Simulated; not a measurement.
Structure types of HfSi were relaxed at one common pressure (all-electron LAPW under PBE, scalar-relativistic, no spin polarisation, zero temperature). They take these volumes:

| type | space group | V (Å³/atom) |
| --- | --- | --- |
| rocksalt | Fm-3m | 16.21 |
| CsCl | Pm-3m | 15.16 |
| zincblende | F-43m | 21.19 |
| flat h-MgO | P6_3/mmc | 19.43 |
| anti NiAs | P6_3/mmc | 16.13 |

**Question.** At about which pressure, and is the densest type also the lowest in enthalpy?

**Answer.** 27 GPa. The densest is CsCl, and it is 241 meV/atom above anti NiAs: its gain in pV doesn't pay for its higher energy here.

Time and hardware: 5 timed runs behind this (inputs of 2 to 4 atoms) took 34 s to 1.8 min of wall time each (median 61 s), on one thread of Arm Neoverse V2. The hosts were shared with other jobs. The program was a development build.
